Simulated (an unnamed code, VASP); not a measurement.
Given: the input of a run of VASP 6.6.1 on CuO.

The input INCAR:

```
PREC = Accurate
ENCUT = 600
EDIFF = 1E-7
ISMEAR = -1
SIGMA = 0.05
LREAL = False
LASPH = True
NELM = 100
ALGO = Normal
ISIF = 3
LWAVE = False
LCHARG = False
GGA = RP
IBRION = 2
NSW = 60
EDIFFG = -0.01
```

Contents of KPOINTS:

```
regular mesh
0
Gamma
  10 10 10
```

POSCAR

```
CuO
1.0
    0.0000000000      2.3272527300      2.3272527300
    2.3272527300      0.0000000000      2.3272527300
    2.3272527300      2.3272527300      0.0000000000
Cu O
1 1
Direct
    0.0000000000      0.0000000000      0.0000000000
    0.2500000000      0.2500000000      0.2500000000
```

Potentials or basis: VASP PAW PBE potentials, release 64 (Cu, O).

Launch:

```bash
$ cat potpaw_PBE.64/Cu/POTCAR potpaw_PBE.64/O/POTCAR > POTCAR
$ mpirun -np 1 vasp_std > vasp.out
```

**Question.** Set up the same calculation for the unnamed code. Potentials there: unnamed-code PAW.

**Answer.** As run (the cutoff follows the program's own potentials):

The input input.yaml:

```yaml
crystal:
  lattice:
    - [0.0, 2.32725273, 2.32725273]
    - [2.32725273, 0.0, 2.32725273]
    - [2.32725273, 2.32725273, 0.0]
  atoms:
    - { symbol: Cu, position: [0.0, 0.0, 0.0] }
    - { symbol: O, position: [0.25, 0.25, 0.25] }
hamiltonian:
  xc: rpbe
  pseudopotentials: { kind: paw }
kpoints:
  mp_grid: { grid: [10, 10, 10] }
scf:
  occupations: { method: fermi_dirac, width: 0.05 }
output:
  forces: true
  stress: true
  eigenvalues: true
relax:
  f_tol: 0.01
  max_steps: 40
  cell: { stress_tol: 0.05 }
```

Potentials or basis: unnamed-code PAW.

The run is started by

```console
$ dft run input.yaml --threads 2 --pin off --max-ram 5632MiB --backend cpu --events-out ev --progress --plain --runs-dir out
```

Both were run:

|  | VASP | unnamed code | unnamed code less VASP |
| --- | --- | --- | --- |
| gap on the k mesh at the Fermi level, each at its own relaxed structure (eV) | none | none | - |
| relaxed volume (Å³/atom) | 12.06 | 12.01 | -0.044 |
| relaxed cell length with the largest relative difference (Å) | 3.243 | 3.239 | -0.0040 |
| energy change over the relaxation (meV/atom) | -8 | -10 | -1.6 |

A gap of «none» marks a metal or a gap that the smearing closes. The two sets of potentials don't hold the same shells in valence.

Caveats: an odd number of electrons without spin polarisation forces a metal; a magnetic or distorted state may lie lower; the run has no spin polarisation; semilocal functionals often make such compounds metallic where correlation or magnetic order opens a gap, which also shifts bond lengths; the PAW data sets were made with another functional, which shifts forces and pressure a little (VASP); the plane-wave basis is chosen anew once the cell has moved, so the energies of steps on either side of that aren't comparable (unnamed code); the pressure holds a Pulay correction of +0.6 GPa for the finite cutoff (unnamed code).

Run times:

|  | VASP | unnamed code |
| --- | --- | --- |
| wall time | not given | 8.9 s |
| run on | 1 core | 2 threads |
| processor | AMD EPYC 9R45 (Zen 5) | Arm Neoverse V1 |
| launch command | `mpirun -np 1 vasp_std > vasp.out` | `dft run input.yaml --threads 2 --pin off --max-ram 5632MiB --backend cpu --events-out ev --progress --plain --runs-dir out` |

Each run was timed once on a shared host, so it is rough. The unnamed code's time covers its whole relaxation, of 7 steps. The unnamed code was a development build.
